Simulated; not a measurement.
**MgF2: the cell at several levels of theory**

One table from this session's results is given with a row withheld; the runs are named, their logs left out.

Code: an electronic-structure code. PAW datasets, plane waves, zero pressure. No spin polarisation and no zero-point or thermal motion; the cell was built from a prototype and may be hypothetical.

**Starting point**

The sheet's in-plane cell has a = 2.643 Å, b = 2.643 Å (γ = 120.0°), and its outermost atoms lie 2.15 Å apart along the normal. Around Mg lie 6 F at 1.87 Å; around F lie 3 Mg at 1.87 Å.

The structure in full:

```
CELL_PARAMETERS angstrom
2.64330 0.00000 0.00000
-1.32165 2.28917 0.00000
0.00000 0.00000 18.00000
ATOMIC_POSITIONS crystal
Mg 0.00000 0.00000 0.50000
F 0.33333 0.66667 0.55967
F 0.66667 0.33333 0.44033
```
Periodic in the plane only; c spans the vacuum.

The first run:

File input.yaml:

```yaml
crystal:
  lattice:
    - [2.64330018, 0.0, 0.0]
    - [-1.32165009, 2.2891651057, 0.0]
    - [0.0, 0.0, 18.0]
  atoms:
    - { symbol: Mg, position: [0.0, 0.0, 0.5] }
    - { symbol: F, position: [0.3333333333, 0.6666666667, 0.5596707435] }
    - { symbol: F, position: [0.6666666667, 0.3333333333, 0.4403292565] }
  periodic: [true, true, false]
kpoints:
  mp_grid: { grid: [12, 12, 1] }
hamiltonian:
  xc: pbe
scf:
  occupations: { method: fermi_dirac, width: 0.02 }
relax:
  f_tol: 0.005
  cell: {}
```

The run is started by

```
$ dft run input.yaml --threads 4 --pin off --max-ram 5529MiB --backend cpu --events-out ev --progress --plain --runs-dir out
```

Steps of the session up to this table: Relaxing with PBE; r2SCAN: cell and atoms; Relaxing with PBEsol; Relaxing with LDA; HSE06: cell and atoms.

One of the session's tables, all rows but one given; the rest of the session is left out.

```
 level  a (Å)  area (Å²/atom)
   PBE  3.110           2.793
r2SCAN  3.062           2.707
PBEsol  3.077           2.733
   LDA      ?               ?
 HSE06  3.074           2.728
```

**Question.** Estimate the row for LDA.

**Answer.** a (Å): 3.025; area (Å²/atom): 2.642. In the column «a (Å)» it is the lowest.

What this shows: The first relaxation changed the area by +38.5 % from the start. LDA gives the smallest cell and PBE the largest; they differ by 5.7 % in area, a mean of 2.8 % in length. The meshes differ: PBE 12×12×1, r2SCAN 12×12×1, PBEsol 12×12×1, LDA 12×12×1, HSE06 6×6×1.

Limits of these values: Warnings in the runs' records: slab cell height set.

Wall time of the runs with 3 atoms in the input: LDA relaxation, 13 s; PBEsol relaxation, 14 s; PBE relaxation, 20 s; r2SCAN relaxation, 28 s; HSE06 relaxation, 3.2 min. They ran on 4 threads (processor not recorded). Each time covers all that its run computed. The program was a development build.
